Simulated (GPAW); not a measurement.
## CuO: band structure with BEEF-vdW

CuO:

```
Cu O
1.0
     3.42205    0.00000    0.00000
     0.00000    3.42205    0.00000
     0.00000    0.00000    4.26046
Cu O
2 2
Direct
  0.00000 0.50000 0.00000
  0.50000 0.00000 0.50000
  0.00000 0.00000 0.25000
  0.00000 0.00000 0.75000
```

Measurements of this composition are mostly on another form, of space group No. 15.

* Program: GPAW 26.7.0
* Task: band structure
* Functional: BEEF-vdW
* Potentials or basis: GPAW PAW data sets (gpaw-data 1.2.1)
* Cutoff: 800 eV
* Basis: pw
* k mesh: 6 × 6 × 5
* Occupations: fermi-dirac, width 0.05 eV
* Spin: no spin polarisation
* Maxiter: 150
* Band path: GXMGZRAZ,XR,MA
* Band points: 100

```yaml
Band_gap_along_the_path: none (metal or under the smearing width)
```

Levels at the corners of the path, in eV from the Fermi level:
```csv
point,band 13,band 14,band 15,band 16,band 17,band 18,band 19,band 20,band 21
Γ,-2.25,-2.21,-1.24,0.48,0.66,0.69,0.69,6.43,7.40
X,-2.30,-1.78,-1.71,-1.70,0.59,0.98,3.94,4.37,6.74
M,-2.22,-2.09,-1.75,-1.48,-1.48,1.08,1.34,8.07,8.07
Γ,-2.25,-2.21,-1.24,0.48,0.66,0.69,0.69,6.43,7.40
Z,-1.89,-1.89,-1.59,-1.59,0.01,0.01,2.43,2.43,10.09
R,-2.30,-2.15,-1.83,-1.77,-0.69,0.45,4.10,5.29,6.14
A,-1.77,-1.77,-1.57,-1.57,-1.10,-1.10,3.77,3.77,8.50
Z,-1.89,-1.89,-1.59,-1.59,0.01,0.01,2.43,2.43,10.09
X,-2.30,-1.78,-1.71,-1.70,0.59,0.98,3.94,4.37,6.74
R,-2.30,-2.15,-1.83,-1.77,-0.69,0.45,4.10,5.29,6.14
M,-2.22,-2.09,-1.75,-1.48,-1.48,1.08,1.34,8.07,8.07
A,-1.77,-1.77,-1.57,-1.57,-1.10,-1.10,3.77,3.77,8.50
```

It took 3 min on 1 thread of Intel(R) Xeon(R) Platinum 8259CL CPU @ 2.50GHz (Skylake/Cascade Lake) (shared host), peak memory 0.55 GiB.

Caveat: the run has no spin polarisation; semilocal functionals often make such compounds metallic where correlation or magnetic order opens a gap, which also shifts bond lengths.
